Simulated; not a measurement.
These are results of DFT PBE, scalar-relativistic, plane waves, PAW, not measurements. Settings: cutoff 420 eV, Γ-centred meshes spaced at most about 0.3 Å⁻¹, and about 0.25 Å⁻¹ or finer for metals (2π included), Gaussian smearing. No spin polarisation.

All energies are static (0 K, no zero-point motion).

Compare these two cells of B₂Sb₃Os, each relaxed at this level.

1.

```
CELL_PARAMETERS angstrom
4.04855 0.00000 0.00000
0.00000 4.04855 0.00000
0.00000 0.00000 7.53457
ATOMIC_POSITIONS crystal
B 0.50000 0.00000 0.85351
B 0.00000 0.50000 0.14649
Sb 0.50000 0.00000 0.55334
Sb 0.00000 0.50000 0.44666
Sb 0.00000 0.00000 0.00000
Os 0.50000 0.50000 0.00000
```

2.

```
CELL_PARAMETERS angstrom
3.29484 0.00000 0.00000
0.00000 3.29484 0.00000
0.00000 0.00000 10.44311
ATOMIC_POSITIONS crystal
B 0.00000 0.00000 0.42093
B 0.00000 0.00000 0.57907
Sb 0.50000 0.50000 0.16068
Sb 0.50000 0.50000 0.50000
Sb 0.50000 0.50000 0.83932
Os 0.00000 0.00000 0.00000
```

Task: Which would you expect to be lower, and how large is the difference?

Result: Cell 1 is lower, by 0.30 eV/atom. Cell 1 has space group P-4m2 (No. 115), 20.6 Å³/atom and no gap on its mesh; cell 2 has space group P4/mmm (No. 123), 18.9 Å³/atom and no gap. The shortest distance is 2.26 Å (B–Sb) in cell 1 and 1.65 Å (B–B) in cell 2. Cell 1 holds Sb–Sb nets (shortest 2.97 Å); cell 2 holds B–B pairs (shortest 1.65 Å). Even the lower one lies +0.74 eV/atom against the reference forms of the elements (uncorrected), so neither is stable at this level. In cell 1, around B lie 3 Sb at 2.26–2.31 Å and 2 Os at 2.31 Å; around Sb on a site of symmetry 2mm lie 1 B at 2.26 Å and 4 Sb at 2.97 Å; around Os lie 4 B at 2.31 Å and 4 Sb at 2.86 Å; 1 more site not described. In cell 2, B has 1 B at 1.65 Å, 4 Sb at 2.47 Å, 4 B at 3.29 Å and 4 Sb at 3.58 Å; Sb on a site of symmetry 4mm has 4 Os at 2.87 Å, 6 Sb at 3.29–3.54 Å and 4 B at 3.58 Å; around Os lie 8 Sb at 2.87 Å and 4 Os at 3.29 Å; 1 more site not described. Both come from invented guesses.

Weakly bound directions are ill-defined at this level, which has no dispersion term (P4/mmm), and this can change margins and order among such cells. Spin–orbit coupling, which can matter for Os and Sb, is left out. Cells relaxed within their symmetry can be saddle points.
